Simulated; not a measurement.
**Relaxing iron (hcp)**

These are results of DFT, LDA (PW92), plane waves (420 eV) with PAW, scalar-relativistic, not measurements. (PAW data from PBE, frozen cores regenerated.)

k-point mesh 14×14×8, Fermi-Dirac smearing 0.1 eV, no spin polarisation. Cell and atoms relax.

Starting structure:

```xyz
2
Lattice="2.5538 0.0000 0.0000 -1.2769 2.2116 0.0000 0.0000 0.0000 4.1703" Properties=species:S:1:pos:R:3 pbc="T T T"
Fe    0.0000    1.4744    1.0426
Fe    1.2769    0.7372    3.1277
```

Question: The pressure at the start is -44.6 GPa. By how much does the volume change?

Answer: From 11.78 to 9.56 Å³ per atom, -18.9 %. The final cell has a = 2.408 Å, c = 3.806 Å (c/a = 1.580).

Question: How much energy does the relaxation gain?

Answer: 387.2 meV per atom.

Path of the relaxation (the plane waves are chosen anew near the end, which can shift the energy a little):

```json
{"step": "0", "E − E(final) (meV/atom)": "387.21", "V (Å³/atom)": "11.777", "P (GPa)": "-44.64", "max force (eV/Å)": "0.000"}
{"step": "1", "E − E(final) (meV/atom)": "75.18", "V (Å³/atom)": "10.422", "P (GPa)": "-24.54", "max force (eV/Å)": "0.000"}
{"step": "2", "E − E(final) (meV/atom)": "4.37", "V (Å³/atom)": "9.343", "P (GPa)": "8.50", "max force (eV/Å)": "0.000"}
{"step": "3", "E − E(final) (meV/atom)": "-1.04", "V (Å³/atom)": "9.599", "P (GPa)": "-1.38", "max force (eV/Å)": "0.000"}
{"step": "4", "E − E(final) (meV/atom)": "-1.30", "V (Å³/atom)": "9.563", "P (GPa)": "-0.06", "max force (eV/Å)": "0.000"}
{"step": "5", "E − E(final) (meV/atom)": "-1.30", "V (Å³/atom)": "9.561", "P (GPa)": "0.00", "max force (eV/Å)": "0.000"}
{"step": "6", "E − E(final) (meV/atom)": "0.00", "V (Å³/atom)": "9.561", "P (GPa)": "-0.18", "max force (eV/Å)": "0.000"}
{"step": "7", "E − E(final) (meV/atom)": "-0.01", "V (Å³/atom)": "9.556", "P (GPa)": "0.00", "max force (eV/Å)": "0.000"}
{"step": "8", "E − E(final) (meV/atom)": "0.00", "V (Å³/atom)": "9.556", "P (GPa)": "0.00", "max force (eV/Å)": "0.000"}
```

Spin polarisation is off here; a magnetic state may lie lower.

The run behind this (2 atoms in its input) took 11 s (wall time) on 2 threads of Arm Neoverse V2. The host was shared, and the program was a development build.
